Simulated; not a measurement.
**Ge₇As₆Se₉: short dynamics, then relaxation**

A packing of 22 atoms, thrown in at random and pushed apart as soft spheres with like charges further apart (6 As, 7 Ge, 9 Se) went through Langevin stages in a fixed cell of 27.00 Å³/atom, at one k point, without spin and with a Fermi–Dirac width of kT (0.05 eV at least). The calculation used DFT PBE+D3(BJ), scalar-relativistic, plane waves, PAW.

```json
{"thermostat (K)": "1900", "duration (fs)": "72", "friction (1/fs)": "0.030", "cutoff (eV)": "320", "mean T (K)": "2231", "mean P (GPa)": "0.5", "mean square displacement (Å²)": "0.21"}
{"thermostat (K)": "1900", "duration (fs)": "108", "friction (1/fs)": "0.030", "cutoff (eV)": "420", "mean T (K)": "1670", "mean P (GPa)": "0.1", "mean square displacement (Å²)": "0.23"}
{"thermostat (K)": "1370", "duration (fs)": "99", "friction (1/fs)": "0.030", "cutoff (eV)": "420", "mean T (K)": "1575", "mean P (GPa)": "0.1", "mean square displacement (Å²)": "0.23"}
{"thermostat (K)": "760", "duration (fs)": "114", "friction (1/fs)": "0.030", "cutoff (eV)": "420", "mean T (K)": "865", "mean P (GPa)": "-1.1", "mean square displacement (Å²)": "0.09"}
{"thermostat (K)": "300", "duration (fs)": "156", "friction (1/fs)": "0.030", "cutoff (eV)": "420", "mean T (K)": "331", "mean P (GPa)": "0.3", "mean square displacement (Å²)": "0.09"}
```

Means run over the second half of a stage; pressure includes the kinetic part; displacements count from the stage's start, the atoms' common shift taken off. In so short a run the atoms moved about a bond length or less in the hot stages, so this is an annealed packing, not a quenched equilibrium liquid.

Cell and atoms were then relaxed on coarser meshes and computed once more: Plane waves to 420 eV, a k mesh through Γ of 3×3×3 on the computed 22-atom cell and Gaussian smearing (0.10 eV); no spin polarisation.

Question: What structure is left?

Answer: One draw of many: 24.53 Å³/atom with a gap on the mesh of 0.03 eV (a random packing after short dynamics, relaxed).

Counting as bonded all pairs within 1.2 times the summed covalent radii:

```
atom → neighbour mean count mean length (Å) spread (Å)
         As → As        0.67             2.60        0.09
         As → Ge        1.17             2.53        0.06
         As → Se        1.50             2.60        0.12
         Ge → As        1.00             2.53        0.06
         Ge → Ge        0.29             2.71        0.00
         Ge → Se        2.14             2.56        0.07
         Se → As        1.00             2.60        0.12
         Se → Ge        1.67             2.56        0.07
```

Angles between all pairs of such bonds at an atom (mean ± spread): 96 ± 23° at As, 106 ± 18° at Ge, 96 ± 18° at Se.

```
As Se Ge
1.0
     7.83509   -0.57639   -0.22526
    -0.58418    8.28990   -0.44992
    -0.24435   -0.44110    8.38628
As Se Ge
6 9 7
Cartesian
  6.9210 0.8933 6.2831
  4.6788 3.9248 2.1833
  5.7535 5.9562 7.7795
  7.0472 3.6761 7.1790
  2.6449 6.3325 4.2504
  2.5409 4.7001 1.1053
  6.4304 0.8968 3.8868
  3.4010 4.7883 7.2786
  5.7428 6.2487 1.9188
  6.4136 4.8842 5.0813
  7.4457 1.6709 0.8665
  4.3935 0.5910 7.3176
  1.5012 2.2790 6.2193
  0.9242 7.5525 -0.3755
  2.8208 1.5965 2.9470
  0.5413 2.7914 3.4288
  3.2543 7.0065 2.0221
  2.9701 0.4941 5.2319
  -0.1047 7.6545 5.6917
  0.5144 5.4750 3.0356
  1.9727 1.7696 0.3794
  5.1180 3.3751 -0.2762
```

The final mesh leaves forces up to 0.92 eV/Å and stresses up to 0.6 GPa: the relaxation ran on a coarser mesh, so the cell's shape, its bonds and its energy belong partly to that mesh.

The relaxation stopped before its thresholds.

The k mesh is coarse. An odd mesh misses points on the zone edge, so a gap read on it can be too wide. An atom lies near a switch of its D3 coefficient C6 between reference coordination numbers, so the dispersion energy changes steeply there and can make or shift the minimum.

Cost: 6 runs of about 68 core-minutes in all (earlier runs that led there not counted), on Arm Neoverse V1 (shared hosts).